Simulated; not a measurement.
# NiTe2: the cell at several levels of theory, part 2 of 2

The system is NiTe2 as a 2H monolayer, a generated structure that needn't be the ground state.

Plane waves. Earlier steps stand in the parts before.

### Step 3. Relaxing with r2SCAN

It starts from the cell of step 2.

Input file input.yaml:

```yaml
crystal:
  lattice:
    - [3.7209193563, 0.0, 0.0]
    - [-1.8604596782, 3.222410688, 0.0]
    - [0.0, 0.0, 30.7070554432]
  atoms:
    - { symbol: Ni, position: [0.3333333333, 0.6666666667, 0.293092251] }
    - { symbol: Te, position: [0.6666666667, 0.3333333333, 0.3407400641] }
    - { symbol: Te, position: [0.6666666667, 0.3333333333, 0.2454444378] }
  periodic: [true, true, false]
kpoints:
  mp_grid: { grid: [12, 12, 1] }
hamiltonian:
  xc: r2scan
scf:
  occupations: { method: fermi_dirac, width: 0.02 }
relax:
  f_tol: 0.005
  cell: {}
output:
  write_density: true
  write_potential: true
  elf: true
  volumetric_format: npy
```

Log (excerpt; [...] marks lines left out):

```text
[...]
Pseudopotentials: kind: paw
Pseudopotential: Ni, paw, valence charge 18, recommended cutoff 500 eV (meta_gga), Ni.paw
Pseudopotential: Te, paw, valence charge 16, recommended cutoff 500 eV (meta_gga), Te.paw
Functional definition: r2SCAN
[...]
Crystal: 3 atoms, lattice volume = 368.188 Å³
Basis set: ecut = 500 eV, 9363 PW (Γ), exchange–correlation on 120×120×900 points (64 copies of the dense FFT grid, shifted against one another)
Bands: 30, of which v1, the nominal top of the filled ones, is band 25 counted from 1 (24 counted from 0)
Symmetry: 12 space group operations
Space group: P-6m2 (ITA 187), of the structure as read, at distance tolerance 7.2e-5 Å
k-points: 19 of 144 (time reversal used)
[...]
SCF iter   1: F=—  HF=-19835.009518 eV  |F-HF|=—  |Δ(HF+E_count)|=         —  Δρ=9.62e-3  dr2=3.02e-1  dr2_τ=5.08e-2  ethr=1.77e-3  ⟨swp⟩=16.2  Hψ=4033  notcnv=0
[...]
WARN: The output density's exchange-correlation potential varies sharply where the density is thin. Do not read a vacuum level from v_tot or v_xc, or from such a field of the output density. On a cell that repeats whose density bears no net charge and no dipole along the vacuum's axis use [...]
  atom   1  Ni     0.00000000    -0.00000000     0.00000000
  atom   2  Te    -0.00000000     0.00000000    -0.00198418
  atom   3  Te    -0.00000000     0.00000000     0.00198418
[...]
--- 2D stress c σ (N/m, compression-positive) ---
       -0.031873       0.000000       0.000000
        0.000000      -0.031873       0.000000
        0.000000       0.000000       0.000000
  P = ½ c Tr σ = -0.0319 N/m
--- Band table (eV; the first three rows and the last of 19) ---
[...]
  the weakly bound empty levels are not read free of the cell's end (no_gap_told)
--- Relaxed structure (4 steps of the walk, 4 accepted, 1 SCFs on fresh bases) ---
  F+E_penalty+E_count = -19835.08269148 eV   max|allowed force component| = 1.984e-3 eV/Å   (the final SCF, on the basis selected at the relaxed cell)
  cell:  # Å, volume = 366.5263 Å³
    - [3.7125145649104034, 2.88022885828031e-11, 0.0]
    - [-1.856257282480145, 3.21513192511774, 0.0]
    - [0.0, 0.0, 30.7070554432]
  atoms:
    - { symbol: Ni, position: [0.33333333333333326, 0.6666666666666666, 0.29309225096666675] }
    - { symbol: Te, position: [0.6666666666666665, 0.33333333333333326, 0.34004047073217475] }
    - { symbol: Te, position: [0.6666666666666665, 0.33333333333333326, 0.24614403120115863] }
```

It took 12 s on 1 × NVIDIA H100 80GB HBM3 with 2 threads of AMD EPYC 7R13 (Zen 3), shared host; peak host memory 1.9 GiB.

Step by step:

```
step  energy change (meV/atom)  largest force (eV/Å)  area (Å²/atom)
   1                       0.0                0.2649           3.997
   2                      -0.5                0.2756           3.985
   3                      -2.4                0.0219           3.982
   4                      -2.4                0.0020           3.979
   5                      -2.4                0.0020           3.979
```

The table lists every geometry solved, with passes on a fresh basis, whose energies don't compare exactly with the rows above.

|  | before | after | change |
| --- | --- | --- | --- |
| a (Å) | 3.721 | 3.713 | -0.23 % |
| area (Å²/atom) | 3.997 | 3.979 | -0.45 % |
| shortest distance (Å) | 2.599 | 2.583 | -0.62 % |
| thickness (Å) | 2.926 | 2.883 | -0.043 Å |

### Step 4. All levels compared

The summary covers parts 1 to 2.

```
 level  a (Å)  area (Å²/atom)  SCF geometries
   PBE  3.721           3.997               7
r2SCAN  3.713           3.979               5
```

What this shows: From the start to the first minimum the area moved by +10.7 %. r2SCAN gives the smallest cell and PBE the largest; they differ by 0.5 % in area, a mean of 0.2 % in length.
